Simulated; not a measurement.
**NaCl: a single-point run**

The task is a single-point run on NaCl. The structure is shown as the input types it. The cell is built on a prototype (CsCl type) and needn't be the phase found in nature.

Program: an electronic-structure code. Level of theory: density functional or hybrid calculation with the settings of its input, plane waves (as first typed). These are calculated values, not measurements.

3 further runs of the same task are left out: 3 that didn't finish.

## 1. The system as given

Symmetry: Pm-3m, No. 221, cubic system. Conventional cell: a = 3.460 Å, b = 3.460 Å, c = 3.460 Å, α = 90.00°, β = 90.00°, γ = 90.00°. Na (site symmetry m-3m) has 8 Cl at 3.00 Å as nearest neighbours. Cl (site symmetry m-3m) is surrounded by 8 Na at 3.00 Å.

Structure file:

```cif
data_structure
_symmetry_space_group_name_H-M 'Pm-3m'
_symmetry_Int_Tables_number 221
_cell_length_a 3.4595
_cell_length_b 3.4595
_cell_length_c 3.4595
_cell_angle_alpha 90.000
_cell_angle_beta 90.000
_cell_angle_gamma 90.000
_cell_volume 41.41
loop_
_atom_site_label
_atom_site_type_symbol
_atom_site_symmetry_multiplicity
_atom_site_Wyckoff_symbol
_atom_site_fract_x
_atom_site_fract_y
_atom_site_fract_z
_atom_site_occupancy
Na1 Na 1 a 0.00000 0.00000 0.00000 1
Cl1 Cl 1 b 0.50000 0.50000 0.50000 1
```

## 2. The run

File input.yaml:

```yaml
crystal:
  lattice:
    - [3.4595458649, 0.0, 0.0]
    - [0.0, 3.4595458649, 0.0]
    - [0.0, 0.0, 3.4595458649]
  atoms:
    - { symbol: Na, position: [0.0, 0.0, 0.0] }
    - { symbol: Cl, position: [0.5, 0.5, 0.5] }
kpoints:
  mp_grid: { grid: [6, 6, 6] }
hamiltonian:
  xc: r2scan
scf:
  occupations: { method: fixed }
  n_extra_bands: 4
  convergence: { dr2_threshold: 1.0e-20 }
  max_iter: 70
output:
  forces: true
  stress: true
  eigenvalues: true
```

Launch:

```console
$ dft run input.yaml --threads 4 --pin off --max-ram 3686MiB --backend cpu --events-out ev --progress --plain --runs-dir out
```

What happens when this is run?

This run ends as converged. Convergence says nothing about whether the input makes sense.

The suspect setting: scf.convergence.dr2_threshold is 1.0e-20. What could go wrong: threshold needlessly tight. Once met, so tight a threshold does no harm; it costs cycles.

To check: delete scf.convergence.dr2_threshold (the default then holds).

Run times: of two timed runs behind this (inputs of 2 atoms), the shorter needed 4.2 s of wall time and the longer 5.2 s, on 4 threads (processor not recorded). Among them: r2SCAN single point, 4.2 s. The program was a development build.
